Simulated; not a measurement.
Input

```yaml
crystal:
  lattice:
    - [0.0, 2.5605652461, 2.5605652461]
    - [2.5605652461, 0.0, 2.5605652461]
    - [2.5605652461, 2.5605652461, 0.0]
  atoms:
    - { symbol: Co, position: [0.125, 0.125, 0.125], spin: 1.777 }
    - { symbol: Co, position: [0.875, 0.875, 0.875], spin: 1.777 }
hamiltonian:
  xc: revpbe
  pseudopotentials:
    kind: paw
    paw:
      Co: "pseudopotentials/Co.paw"
basis:
  ecutwfc: 420
  fft_grid_basis: typed
kpoints:
  mp_grid: { grid: [17, 17, 17], shift: [0, 0, 0] }
magnetization:
  spin_polarized: true
scf:
  occupations: { method: fermi_dirac, width: 0.05 }
```

Terminal output

```
Engine: dft, aarch64-unknown-linux-gnu
Pseudopotentials: kind: paw
Pseudopotential: Co, paw, valence charge 17, recommended cutoff 420 eV (normal) 
Functional definition: revPBE
  parameter kappa = 1.245
  parameter beta = 0.06672455060314922
  exchange = pbe_x(kappa = kappa, mu = beta*pi^2/3)
  correlation = pbe_c(beta = beta)
Crystal: 2 atoms, lattice volume = 33.577 Å³
Basis set: ecut = 420 eV, 645 PW (Γ)
Bands: 23, of which v1, the nominal top of the filled ones, is band 17 counted from 1 (16 counted from 0)
Symmetry: 48 space group operations
Space group: Fd-3m (ITA 227), of the structure as read, at distance tolerance 3.2e-5 Å
Magnetic group: BNS 227.128 (UNI 1630), of the structure as read, at distance tolerance 3.2e-5 Å
k-points: 165 of 4913
Non-local potential: Co, projectors of the file, l = 0: 3, l = 1: 2, l = 2: 3, l = 3: 1
PAW form: soft (Blöchl's): semilocal exchange-correlation on the pseudo side does not see the compensation charge
PAW frozen core: Co, regenerated for the run's functional, and the local potential with it (the file was generated under x = pbe(κ = 0.804, μ = 0.2195149727645171), c = pbe(β = 0.06672455060314922))
PAW one-centre angular grid: Co, 590 points (default); XC on 64 Gauss nodes
Initial density: superposition of atomic densities (chi_scale 0.1, normalization cell)
Starting moments: Σ|m| = 3.554 μB on 2 of 2 sites
Initial wavefunctions: pseudopotential atomic-orbital guess
Functional: x = revpbe(κ = 1.245, μ = 0.2195149727645171), c = pbe(β = 0.06672455060314922)
iter 1 solved again at ethr=7.61e-4 eV; its pass at ethr=3.10e-3 eV (dr2=2.59e-1 eV) is discarded
SCF iter   1: F=—  HF=-10254.760161 eV  |F-HF|=—  |Δ(HF+E_count)|=         —  Δρ=5.38e-2 (↑3.04e-2 ↓5.38e-2)  dr2=2.63e-1  dr2_m=4.75e-1  M=3.689 μB ∫|m|=3.770 μB  β_m=0.30  ethr=7.61e-4  ⟨swp⟩=1.0  Hψ=39699  notcnv=0
Mixer restart at iter 1: flushing history
spin=Collinear: Kerker preconditioning applied to the charge; magnetization (m = ρ↑ − ρ↓) channel mixes plain (no charge-response kernel on spin).
SCF iter   2: F=—  HF=-10255.321804 eV  |F-HF|=—  |Δ(HF+E_count)|=   5.62e-1  Δρ=3.46e-2 (↑3.46e-2 ↓2.92e-2)  dr2=2.26e-1  dr2_m=2.61e-1  M=3.655 μB ∫|m|=3.771 μB  β_m=0.62  ethr=7.61e-4  ⟨swp⟩=2.0  Hψ=9151  notcnv=0
SCF iter   3: F=—  HF=-10256.494993 eV  |F-HF|=—  |Δ(HF+E_count)|=    1.17e0  Δρ=1.56e-2 (↑1.56e-2 ↓1.06e-2)  dr2=1.92e-1  dr2_m=2.38e-2  M=3.570 μB ∫|m|=3.750 μB  β_m=0.81  ethr=6.66e-4  ⟨swp⟩=2.4  Hψ=12986  notcnv=0
SCF iter   4: F=—  HF=-10256.763178 eV  |F-HF|=—  |Δ(HF+E_count)|=   2.68e-1  Δρ=1.92e-2 (↑1.92e-2 ↓1.28e-2)  dr2=2.88e-1  dr2_m=4.19e-3  M=3.504 μB ∫|m|=3.731 μB  β_m=0.79  ethr=5.65e-4  ⟨swp⟩=2.3  Hψ=12082  notcnv=0  defer=126
SCF iter   5: F=—  HF=-10256.769781 eV  |F-HF|=—  |Δ(HF+E_count)|=   6.60e-3  Δρ=4.49e-3 (↑3.07e-3 ↓4.49e-3)  dr2=8.34e-3  dr2_m=3.03e-3  M=3.497 μB ∫|m|=3.742 μB  β_m=0.90  ethr=5.65e-4  ⟨swp⟩=2.4  Hψ=12600  notcnv=0  defer=129
SCF iter   6: F=—  HF=-10256.769315 eV  |F-HF|=—  |Δ(HF+E_count)|=   4.66e-4  Δρ=3.02e-3 (↑2.61e-3 ↓3.02e-3)  dr2=5.69e-3  dr2_m=2.98e-5  M=3.498 μB ∫|m|=3.757 μB  β_m=0.95  ethr=2.45e-5  ⟨swp⟩=2.3  Hψ=14409  notcnv=0  defer=143
SCF iter   7: F=—  HF=-10256.769433 eV  |F-HF|=—  |Δ(HF+E_count)|=   1.18e-4  Δρ=3.68e-4 (↑3.59e-4 ↓3.68e-4)  dr2=7.15e-5  dr2_m=2.86e-5  M=3.499 μB ∫|m|=3.761 μB  β_m=0.97  ethr=1.67e-5  ⟨swp⟩=2.0  Hψ=12120  notcnv=0  defer=141
SCF iter   8: F=—  HF=-10256.769481 eV  |F-HF|=—  |Δ(HF+E_count)|=   4.84e-5  Δρ=1.83e-4 (↑9.05e-5 ↓1.83e-4)  dr2=1.79e-5  dr2_m=8.97e-7  M=3.499 μB ∫|m|=3.761 μB  β_m=0.99  ethr=2.10e-7  ⟨swp⟩=2.1  Hψ=12592  notcnv=0  defer=142
SCF iter   9: F=—  HF=-10256.769484 eV  |F-HF|=—  |Δ(HF+E_count)|=   2.99e-6  Δρ=5.00e-5 (↑2.67e-5 ↓5.00e-5)  dr2=9.40e-7  dr2_m=5.30e-8  M=3.499 μB ∫|m|=3.761 μB  β_m=0.99  ethr=5.25e-8  ⟨swp⟩=2.0  Hψ=10481  notcnv=0  defer=143
SCF iter  10: F=—  HF=-10256.769485 eV  |F-HF|=—  |Δ(HF+E_count)|=   1.34e-7  Δρ=6.23e-6 (↑4.76e-6 ↓6.23e-6)  dr2=1.81e-8  dr2_m=3.23e-10  M=3.499 μB ∫|m|=3.761 μB  β_m=1.00  ethr=2.76e-9  ⟨swp⟩=2.0  Hψ=10283  notcnv=0  defer=143
SCF iter  11: F=-10256.769485 eV  HF=-10256.769485 eV  |F-HF|=3.62e-10  |Δ(HF+E_count)|=   1.51e-8  Δρ=8.04e-7 (↑4.15e-7 ↓8.04e-7)  dr2=1.66e-10  dr2_m=5.55e-11  M=3.499 μB ∫|m|=3.761 μB  ethr=5.33e-11  ⟨swp⟩=1.0  Hψ=19587  notcnv=0
SCF 1 converged in 11 iterations: F = -10256.769485 eV  dr2 = 1.66e-10
SCF converged after 11 iterations
Magnetization: 3.4994 μB (18.7497 up, 15.2503 down)
Absolute magnetization: 3.7623 μB (∫|ρ↑−ρ↓|, with the PAW one-centre terms)
Spin contamination: 0.0762 ħ² per cell (⟨S²⟩ above its minimum at these occupations)
Per-site moments (μB) at R_I (Å): [(1.777073971617586, 0.9147247523576879), (1.7770739716175856, 0.9147247523576879)]
Free energy (F): -10256.769485 eV
Harris-Foulkes:  -10256.769485 eV  (|F-HF|=3.62e-10)
Internal energy: -10256.753040 eV  (E = F + TS)
E sigma→0 (E₀):  -10256.761262 eV
Entropy (-TS):   -0.016445 eV (-8.223 meV/atom)
Fermi energy:    10.610136 eV
--- Per-component energies (eV) ---
  E_band       = -754.231616
  E_kinetic    = 906.281473
  E_local      = -7504.181032  (includes V_loc(G=0)·N_el)
  E_nonlocal   = 916.702417
  E_hartree    = 3162.005784
  E_xc         = -314.373433
  E_vxc        = -404.772062  (∫ρ·V_xc dr)
  E_paw        = -3045.740103  (= ΣΔE_a)
  E_vpaw       = -992.274964  (= ΣTr[D̂ρ^β])
  E_aug_tail   = 0.000230  (compensation charges beyond the density's cutoff)
  E_ewald      = -4377.382467
  E_core_change = -0.065908  (= ΣΔE_core)
  E_smearing   = -0.016445  (= −TS)
  E_closure    = -0.000000  (closes the sum)
  Σ components = -10256.769485   (vs F -10256.769485, Δ=0.00e0)
```

Time and hardware: the run behind this (2 atoms in its input) took 7.2 s of wall time on 2 threads (processor not recorded). The program was a development build.
